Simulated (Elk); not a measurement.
## A metal with nuclear charge 77.74 (Ir–Pt)

Fractional nuclear charges stand for the mean of neighbouring elements (the virtual-crystal approximation); no such atom exists.

Elk 11.2.3 (with local patches), all-electron APW+lo, PBE, scalar-relativistic bands, R·Kmax = 7.5, lmax = 8, energies extrapolated to zero smearing, Fermi–Dirac smearing of 0.082 eV, spheres of 2.43 bohr, meshes bcc 17×17×17, fcc 17×17×17, hcp 16×16×9; all structures at 15.36 Å³/atom, hcp at c/a = 1.62. For eight real non-magnetic metals such differences agreed with a second LAPW code within 2 meV/atom on the same meshes, but the meshes themselves leave up to 10 meV/atom. N(EF) comes from the interpolated density of states. The volume was set, not relaxed.

Q: Which structure is lowest at this volume?

A: fcc, 94 meV/atom below hcp:

| structure | E − E(bcc, no spin) (meV/atom) | N(EF), interpolated DOS (states/eV/atom) |
| --- | --- | --- |
| bcc | 0.0 | 1.37 |
| fcc | -213.0 | 1.71 |
| hcp | -118.9 | 2.01 |

Time and hardware: 3 timed runs behind this took 31 to 72 s of wall time each, on one thread of Arm Neoverse V1. Launch command: `OMP_NUM_THREADS=1 elk`. The hosts were shared with other jobs.
